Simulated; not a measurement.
Ti (hcp): a workflow

**The experiment.** The Crystallography Open Database holds a cell as deposited of hexagonal Ti (space group P6_3/mmc), temperature not stated (2013): a, c = 2.950, 4.686 Å, 17.66 Å³/atom.

Level of theory: DFT, r²SCAN, scalar-relativistic, no spin polarisation; plane waves to 500 eV with PAW datasets, Γ-centred 16×16×10 mesh, 0.05 eV Gaussian smearing; PAW files: the program's generated set soft_2.

Starting cell, 0 % under the database's volume:

```cif
data_structure
_symmetry_space_group_name_H-M 'P 1'
_symmetry_Int_Tables_number 1
_cell_length_a 2.9500
_cell_length_b 2.9500
_cell_length_c 4.6846
_cell_angle_alpha 90.000
_cell_angle_beta 90.000
_cell_angle_gamma 120.000
_cell_volume 35.31
loop_
_atom_site_label
_atom_site_type_symbol
_atom_site_fract_x
_atom_site_fract_y
_atom_site_fract_z
_atom_site_occupancy
Ti1 Ti 0.33333 0.66667 0.75000 1
Ti2 Ti 0.66667 0.33333 0.25000 1
```

The runs in order:

| run | level | k-mesh | kind | V (Å³/atom) | P (GPa) | E − E(final) (meV/atom) | gap on the mesh (eV) |
| --- | --- | --- | --- | --- | --- | --- | --- |
| 1 | PBE, 420 eV | 8×8×4 | cell and atoms relaxed | 17.34 | 0.1 | – | metal |
| 2 | r²SCAN | 16×16×10 | shape and atoms relaxed, volume fixed | 17.34 | -0.2 | 0.0 | metal |
| 3 | r²SCAN | 16×16×10 | shape and atoms relaxed, volume fixed | 17.27 | 0.3 | 0.0 | metal |
| 4 | r²SCAN | 16×16×10 | shape and atoms relaxed, volume fixed | 17.31 | 0.0 | 0.0 | metal |

The cell is relaxed to zero pressure at this level.

The final structure (symmetry read at 0.01 Å). The structure is hexagonal, space group P6_3/mmc (No. 194). The conventional cell has a = 2.935 Å, b = 2.935 Å, c = 4.642 Å, α = 90.00°, β = 90.00°, γ = 120.00°. Around Ti (site symmetry -6m2) lie 12 Ti at 2.87 to 2.93 Å. (Shells end 15 % past the nearest neighbour.)

```tsv
atom	site	symmetry	x	y	z
Ti	2d	-6m2	0.3333	0.6667	0.7500
```

- At the final geometry the gap, band path included, is zero (metallic).
- The runs in the table took roughly 0.7 core-minutes.

**Against experiment.** r²SCAN gives 2.935, 4.642 Å and 17.31 Å³/atom, −2.0 % in volume (−0.7 % in length) from the database's cell. The static lattice lacks zero-point motion and thermal expansion; that covers some of the miss, perhaps all.
